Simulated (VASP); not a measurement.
## A VASP 6.6.1 single-point calculation on CsCl

INCAR

```
NELM = 85
EDIFF = 1E-7
NBANDS = 15
LASPH = .TRUE.
ENCUT = 300
ISIF = 2
GGA = PE
IBRION = -1
SIGMA = 0.02
LCHARG = .FALSE.
LWAVE = .FALSE.
PREC = Accurate
ISMEAR = -1
NSW = 0
LREAL = .FALSE.
```

KPOINTS

```
KPOINTS created by Atomic Simulation Environment
0
Gamma
6 6 6
0 0 0
```

POSCAR

```
Cs Cl
 1.0000000000000000
     0.0284157398000000    3.5131940610000001    3.5131940610000001
     3.5131940610000001    0.0284157398000000    3.5131940610000001
     3.5131940610000001    3.5131940610000001    0.0284157398000000
 Cs  Cl
   1   1
Cartesian
  0.0000000000000000  0.0000000000000000  0.0000000000000000
  3.5274019309000018  3.5274019309000018  3.5274019309000018
```

The recommended PBE PAW datasets give the neutral cell 16 valence electrons.

Command

```
mpirun -np 1 vasp_std
```

OSZICAR

```
N       E                     dE             d eps       ncg     rms          rms(c)
DAV:   1     0.739968292561E+02    0.73997E+02   -0.48184E+03   960   0.595E+02
DAV:   2    -0.133393094151E+01   -0.75331E+02   -0.68454E+02  1439   0.133E+02
DAV:   3    -0.702333517107E+01   -0.56894E+01   -0.56680E+01  1219   0.404E+01
DAV:   4    -0.707443275708E+01   -0.51098E-01   -0.51086E-01  1191   0.482E+00
DAV:   5    -0.707504769201E+01   -0.61493E-03   -0.61490E-03  1268   0.520E-01    0.250E+00
DAV:   6    -0.664503460442E+01    0.43001E+00   -0.58853E-01  1170   0.387E+00    0.184E+00
DAV:   7    -0.661351381551E+01    0.31521E-01   -0.17386E-01  1205   0.199E+00    0.119E+00
DAV:   8    -0.662928947480E+01   -0.15776E-01   -0.18848E-02  1002   0.857E-01    0.204E-01
DAV:   9    -0.663096210914E+01   -0.16726E-02   -0.40047E-03  1177   0.315E-01    0.129E-01
DAV:  10    -0.663190748486E+01   -0.94538E-03   -0.77865E-04   960   0.174E-01    0.273E-02
DAV:  11    -0.663194404367E+01   -0.36559E-04   -0.53235E-05  1205   0.435E-02    0.101E-02
DAV:  12    -0.663195291599E+01   -0.88723E-05   -0.14776E-05   988   0.238E-02    0.261E-03
DAV:  13    -0.663195309012E+01   -0.17414E-06   -0.22012E-07  1302   0.290E-03    0.203E-03
DAV:  14    -0.663195317619E+01   -0.86071E-07   -0.20907E-07  1015   0.273E-03
   1 F= -.66319532E+01 E0= -.66319532E+01  d E =-.322263E-11
```

From OUTCAR

```
k-points           NKPTS =     32   k-points in BZ     NKDIM =     32   number of bands    NBANDS=     15

   NELECT =      16.0000    total number of electrons

   dimension x,y,z NGX =    28 NGY =   28 NGZ =   28
   dimension x,y,z NGXF=    56 NGYF=   56 NGZF=   56

  energy-cutoff  :      300.00
  volume of cell :       85.67
      direct lattice vectors                 reciprocal lattice vectors
     0.028415740  3.513194061  3.513194061    -0.144059071  0.142903228  0.142903228
     3.513194061  0.028415740  3.513194061     0.142903228 -0.144059071  0.142903228
     3.513194061  3.513194061  0.028415740     0.142903228  0.142903228 -0.144059071

 k-points in reciprocal lattice and weights: KPOINTS created by Atomic Simulation Env
   0.00000000  0.00000000  0.00000000       0.005
   0.16666667 -0.00000000 -0.00000000       0.028
   0.33333333 -0.00000000 -0.00000000       0.028
   0.50000000 -0.00000000 -0.00000000       0.014
   0.16666667  0.16666667 -0.00000000       0.028
   0.33333333  0.16666667 -0.00000000       0.056
   0.50000000  0.16666667  0.00000000       0.056
  -0.33333333  0.16666667 -0.00000000       0.056
   ...

 E-fermi :  -1.0576

 k-point     1 :       0.0000    0.0000    0.0000
  band No.  band energies     occupation
      1     -20.4928      2.00000
      2     -13.4434      2.00000
      3      -7.2154      2.00000
      4      -7.2103      2.00000
      5      -7.2103      2.00000
      6      -1.5746      2.00000
      7      -1.5672      2.00000
      8      -1.5672      2.00000
      9       3.3709      0.00000
     10       5.4235      0.00000
     11       5.5077      0.00000
     12       5.5077      0.00000
     13       6.3979      0.00000
     14       6.3979      0.00000
     15       9.2861      0.00000

 k-point     2 :       0.1667   -0.0000   -0.0000
  band No.  band energies     occupation
      1     -20.4842      2.00000
      2     -13.4582      2.00000
      3      -7.2406      2.00000
      4      -7.2173      2.00000
      5      -7.2144      2.00000
      6      -1.7536      2.00000
      7      -1.6691      2.00000
      8      -1.6597      2.00000
      9       3.9445      0.00000
     10       5.3818      0.00000
     11       5.7366      0.00000
     12       5.8157      0.00000
     13       6.7857      0.00000
     14       6.7872      0.00000
     15      10.2064      0.00000

 k-point     3 :       0.3333   -0.0000   -0.0000
  band No.  band energies     occupation
      1     -20.4668      2.00000
      2     -13.4879      2.00000
      3      -7.2999      2.00000
      4      -7.2225      2.00000
      5      -7.2216      2.00000
      6      -2.0639      2.00000
      7      -1.8480      2.00000
      8      -1.8332      2.00000
      9       5.1005      0.00000
     10       5.5772      0.00000
     11       6.5332      0.00000
     12       6.6215      0.00000
     13       7.7838      0.00000
     14       7.7954      0.00000
     15      10.4295      0.00000

 ...

  Total        0.1759087      0.1759087      0.1759087     -0.0167818     -0.0167818     -0.0167818
  in kB        3.2897485      3.2897485      3.2897485     -0.3138445     -0.3138445     -0.3138445
  external PRESSURE =       3.2897485 kB  Pullay stress =       0.0000000 kB

 POSITION                                       TOTAL-FORCE (eV/Angst)
 -----------------------------------------------------------------------------------
      0.00000      0.00000      0.00000         0.000000      0.000000      0.000000
      3.52740      3.52740      3.52740        -0.000000     -0.000000     -0.000000
 -----------------------------------------------------------------------------------
    total drift:                                0.000000      0.000000      0.000000

  FREE ENERGIE OF THE ION-ELECTRON SYSTEM (eV)
  ---------------------------------------------------
  free  energy   TOTEN  =        -6.6319531762 eV

  energy  without entropy=       -6.6319531762  energy(sigma->0) =       -6.63195318
```

It converged. Results: gap between bands v and c on the k mesh 4.92 eV; least direct gap on the k mesh 4.94 eV; pressure 0.3 GPa. Band v is the last that the valence electrons fill when counted band by band, and c is the next.

On sound settings PBE gives a gap of 4.92 eV on its mesh and a pressure of 0.5 GPa for the intended cell.

The run took about 28 s on one core of a shared host (Intel Xeon Platinum 8488C) and held 0.16 GiB at most.
